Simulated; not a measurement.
Theory: DFT PBE, scalar-relativistic, plane waves, PAW. Settings: cutoff 420 eV, Γ-centred meshes spaced at most about 0.3 Å⁻¹, and about 0.25 Å⁻¹ or finer for metals (2π included), Gaussian smearing. Spin is collinear.

Temperature and zero-point effects are left out.

Two relaxed structures of HfVS3:

A. (parallel moments up to 3.2 μB, small opposite ones on other atoms)

```xyz
5
Lattice="4.9044 0.0000 0.0000 0.0000 4.9044 0.0000 0.0000 0.0000 4.9044" Properties=species:S:1:pos:R:3 pbc="T T T"
Hf    2.4522    2.4522    2.4522
V     0.0000    0.0000    0.0000
S     2.4522    2.4522    0.0000
S     0.0000    2.4522    2.4522
S     2.4522    0.0000    2.4522
```

B. (parallel moments up to 1.1 μB)

```xyz
5
Lattice="4.5296 0.0000 0.0000 0.0000 4.5296 0.0000 0.0000 0.0000 4.5296" Properties=species:S:1:pos:R:3 pbc="T T T"
Hf    0.0000    0.0000    0.0000
V     2.2648    2.2648    2.2648
S     0.0000    2.2648    2.2648
S     2.2648    0.0000    2.2648
S     2.2648    2.2648    0.0000
```

Task: Which arrangement of the elements on these sites is preferred, and by what margin?

Result: A is lower, by 58 meV/atom. The two share one framework of sites and differ in which element sits where. A has the cubic perovskite type, space group Pm-3m (No. 221), 23.6 Å³/atom and no gap on its mesh; B has the cubic perovskite type, space group Pm-3m (No. 221), 18.6 Å³/atom and no gap. Counting S atoms around Hf and V (those within 1.25 times the shortest such distance or 1.15 times the sum of covalent radii; the shortest distance is added where it is long for a bond), A has Hf 6, V 12 from 3.5 Å and B has Hf 12, V 6. The lower one is the more open, so pressure narrows the difference. In A, Hf is surrounded by 6 S at 2.45 Å; V is surrounded by 12 S at 3.47 Å; around S lie 2 Hf at 2.45 Å, 4 V at 3.47 Å and 8 S at 3.47 Å. In B, Hf has 12 S at 3.20 Å; V has 6 S at 2.26 Å; S is surrounded by 2 V at 2.26 Å, 4 Hf at 3.20 Å and 8 S at 3.20 Å. Both come from invented guesses. The lowest form computed isn't among them: it has space group P4/mmm (No. 123), 18.8 Å³/atom and lies 0.48 eV/atom below the best shown. The two hold different spin states, and a Hubbard U can change their order.

Spin–orbit coupling, which can matter for Hf, is left out. No Hubbard U is applied to the 3d shell of V. Another magnetic order may lie lower. Cells relaxed within their symmetry can be saddle points.
